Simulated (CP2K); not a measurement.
## TiO in CP2K: the effect of functional

The system is TiO.

```xyz
2
Lattice="3.4921 0.0000 0.0000 1.7461 3.0243 0.0000 1.7461 1.0081 2.8513" Properties=species:S:1:pos:R:3 pbc="T T T"
Ti    0.0000    0.0000    0.0000
O     1.7461    1.0081    0.7128
```

The cell comes from a database or a generator and needn't be the stable form of this composition.

Alike in all runs:

```yaml
Program: CP2K 2026.2
Task: band structure
Potentials_or_basis: POTENTIAL_UZH Ti GTH-PBE-q12, O GTH-PBE-q6; TZVP-MOLOPT-PBE-GTH basis
Density_cutoff: 11565 eV
k_mesh: 9 × 9 × 9
Occupations: fermi-dirac, width 0.05 eV
Spin: no spin polarisation
```

```csv
functional,pressure (GPa)
LDA,-28.6
PBEsol,-25.3
RPBE,?
WC,-25.3
HLE16,-33.9
r2SCAN,-24.7
```

**Question.** What does the run with functional RPBE give?

**Answer.** Pressure -18.2 GPa.

Caveats: the potentials were made for another functional, which shifts forces and pressure; the basis of atomic orbitals isn't converged, which shifts pressures, moduli and gaps; the pressure on the cell as given is tens of GPa (some runs); the potentials were made for a functional far from this one (some runs); the cell as given lies far from equilibrium (some runs).

Runs at the PBE level aren't shown here.

Wall-clock times with 2 atoms in the input: LDA band structure, 51 s; PBEsol band structure, 54 s; WC band structure, 54 s; RPBE band structure, 60 s; HLE16 band structure, 83 s; r2SCAN band structure, 2.9 min. They ran on one thread of Arm Neoverse V1. Each time covers all that its run computed. The hosts were shared, so the times are rough.
